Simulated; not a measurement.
BHO: settings compared

The input file (plane waves):

```yaml
crystal:
  lattice:
    - [2.788635, 0.0, 0.0]
    - [0.0, 2.783763, 0.0]
    - [1.117038, 0.0, 4.635428]
  atoms:
    - { symbol: O, position: [0.937, 0.25, 0.227] }
    - { symbol: O, position: [0.063, 0.75, 0.773] }
    - { symbol: B, position: [0.491, 0.25, 0.829] }
    - { symbol: B, position: [0.509, 0.75, 0.171] }
    - { symbol: H, position: [0.668, 0.25, 0.386] }
    - { symbol: H, position: [0.332, 0.75, 0.614] }
  symmetry: { tolerance: 0.0003 }
kpoints:
  mp_grid: { grid: [7, 6, 4], shift: [0, 0, 0] }
magnetization:
  spin_polarized: false
scf:
  occupations: { method: fermi_dirac }
hamiltonian:
  pseudopotentials: { kind: paw }
  xc: pbe
basis:
  ecutwfc: 420
output:
  forces: true
  stress: true
  eigenvalues: true
```

Run with:

```bash
dft run input.yaml --threads 1 --pin off --max-ram 2560MiB --backend cpu --events-out ev --progress --plain --runs-dir out
```

Origin of the cell: a known structure type with other elements, at an estimated volume, so it need not be a known compound.

The smearing width isn't typed, so it takes its default of 0.1 eV.

Output of this run (shortened):

```
Pseudopotentials: kind: paw
Pseudopotential: O, paw, valence charge 6, recommended cutoff 420 eV (normal), O.paw
Pseudopotential: B, paw, valence charge 3, recommended cutoff 420 eV (normal), B.paw
Pseudopotential: H, paw, valence charge 1, recommended cutoff 420 eV (normal), H.paw
Functional definition: PBE
  exchange = pbe_x(kappa = kappa, mu = beta*pi^2/3)
  correlation = pbe_c(beta = beta)
Crystal: 6 atoms, lattice volume = 35.984 Å³
Basis set: ecut = 420 eV, 705 PW (Γ), exchange–correlation on 40×40×64 points (8 copies of the dense FFT grid, shifted against one another)
Bands: 16, of which v1, the nominal top of the filled ones, is band 10 counted from 1 (9 counted from 0)
Symmetry: 4 space group operations
Space group: P21/m (ITA 11), of the structure as read, at distance tolerance 9.9e-4 Å
[… 7 lines left out …]
Initial density: superposition of atomic densities (neutral atoms: chi_scale 0, normalization atom), corrected by the library's trained network
Functional: x = pbe(κ = 0.804, μ = 0.219515), c = pbe(β = 0.066725)
SCF iter   1: F=—  HF=-1467.777467 eV  Δρ=1.75e-2  dr2=1.89e-1
SCF iter   2: F=—  HF=-1467.747930 eV  Δρ=9.16e-3  dr2=6.65e-2  defer=6
SCF iter   3: F=—  HF=-1467.732980 eV  Δρ=2.40e-3  dr2=3.38e-3  defer=6
SCF iter   4: F=—  HF=-1467.732200 eV  Δρ=3.53e-4  dr2=5.41e-5  defer=6
SCF iter   5: F=—  HF=-1467.732197 eV  Δρ=9.63e-5  dr2=2.23e-6  defer=11
SCF iter   6: F=-1467.732198 eV  HF=-1467.732198 eV  Δρ=1.67e-5  dr2=6.46e-8
SCF 1 converged in 6 iterations: F = -1467.732198 eV  dr2 = 6.46e-8
SCF converged after 6 iterations
Free energy (F): -1467.732198 eV
Harris-Foulkes:  -1467.732198 eV  (|F-HF|=5.57e-9)
Internal energy: -1467.700748 eV  (E = F + TS)
E sigma→0 (E₀):  -1467.716473 eV
Entropy (-TS):   -0.031449 eV (-5.242 meV/atom)
Fermi energy:    8.867466 eV
--- Per-component energies (eV) ---
  E_band       = -18.510481
  E_kinetic    = 467.136572
  E_local      = -764.736442  (includes V_loc(G=0)·N_el)
  E_nonlocal   = 129.997820
  E_hartree    = 255.871356
  E_xc         = -227.472536
  E_vxc        = -285.071881  (∫ρ·V_xc dr)
  E_paw        = -473.685158  (= ΣΔE_a)
  E_vpaw       = -77.580003  (= ΣTr[D̂ρ^β])
  E_aug_tail   = 0.002115  (compensation charges beyond the density's cutoff)
  E_ewald      = -854.814475
  E_smearing   = -0.031449  (= −TS)
  Σ components = -1467.732198   (vs F -1467.732198, Δ=0.00e0)
--- Forces (eV/Å), atoms counted from 1 ---
  atom   1  O      1.578479     0.000000    -1.466958
  atom   2  O     -1.578479    -0.000000     1.466958
  atom   3  B     -0.313710     0.000000     2.196688
  atom   4  B      0.313710    -0.000000    -2.196688
  atom   5  H     -1.498456     0.000000     4.033650
  atom   6  H      1.498456    -0.000000    -4.033650
  max |Σ_I F_I| component: 2.22e-16 eV/Å
--- Stress (GPa, compression-positive) ---
       55.642488      -0.000000     -20.304338
       -0.000000       0.303175       0.000000
      -20.304328       0.000000      55.675324
  P = ⅓ Tr σ = 37.2070 GPa (372.070 kbar)
```

The same input was run again with these changes:

1. `scf.eigensolver.kind` default → davidson; `hamiltonian.dispersion` default → d3bj
2. `kpoints.mp_grid.shift` [0, 0, 0] → [0.5, 0.5, 0.5]
3. `hamiltonian.xc` pbe → r2scan; `kpoints.mp_grid.grid` [7, 6, 4] → [4, 3, 2]; `scf.lower_state_search` default → light
4. `scf.initial_density.chi_scale` default → 0.3; `scf.occupations.method` fermi_dirac → tetrahedron_uncorrected

| run | end | SCF iterations | P (GPa) | max force component (eV/Å) | moment (μB) | ΔE(σ→0) (meV/atom) |
| --- | --- | --- | --- | --- | --- | --- |
| base | converged | 6 | 37.21 | 4.034 | – | 0 |
| 1 | converged | 7 | 38.43 | 4.052 | – | – |
| 2 | converged | 6 | 37.19 | 4.094 | – | 6.05 |
| 3 | converged | 7 | 37.59 | 3.590 | – | – |
| 4 | converged | 8 | 38.31 | 3.988 | – | 22.01 |

Energies are compared only where functional, datasets, charge and starting cell are the same.

Not properties of the system: run 3 (too coarse or loose: `kpoints.mp_grid.grid` = [4, 3, 2]).

Caveats of the base run: no spin, though holes on the anions or broken bonds may carry moments; the given cell is far from equilibrium, with atoms too close or a volume far off; the k mesh is coarse if the cell is a metal.

Run 3: the cutoff lies below the datasets' advice.

The base run ran for 0.79 s on 1 thread of AMD EPYC 9R45 96-Core Processor (Zen 5) (shared host), peak memory 0.44 GiB, from the program's own first density.
